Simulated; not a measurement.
InAg₂Bi, a known structure type with other elements, at an estimated volume

```
In Bi Ag
1.0
     0.05448    3.55312    3.49822
     3.57191    0.04654    3.50616
     3.61412    3.60327    0.00433
In Bi Ag
1 1 2
Direct
  0.98895 0.95827 0.06039
  0.38177 0.56723 0.55782
  0.23259 0.31912 0.22626
  0.71210 0.76265 0.80923
```

Level: PBEsol, no spin polarisation; 420 eV; 5×5×5 (shifted by 0, 0.5, 0.5 steps) mesh; methfessel-paxton occupations (width 0.0322 eV); the program, fixed geometry.

- Charges: Bader charges in e: In +0.28, Ag -0.22, Bi +0.17. In the mean In gives up most and Ag takes most.
- Electronic structure: It is a metal, with about 0.56 states/eV a cell as the mean within 0.25 eV of the Fermi level, mostly Bi p (47 %), In p (16 %) and In s (14 %).
- Forces: The largest is on In1: 1.79 eV/Å, components (1.32, -1.03, 0.63). It makes 168° with the line to a nearest neighbour, Ag3 at 2.60 Å, pointing away from it.
- Formation energy: 0.22 eV an atom against the elements' usual phases (free molecules for gases, crystals otherwise, with no correction for O₂ or N₂), so at this geometry it isn't bound against them. Relaxing would lower it.

Origin: a known structure type with other elements, at an estimated volume, so it need not be a known compound. Caveats: the k mesh is coarse if the cell is a metal; atoms or cell far from equilibrium.

Timing: the run behind this (4 atoms in its input) needed 45 s of wall time on one thread (processor not recorded). The program was a development build.
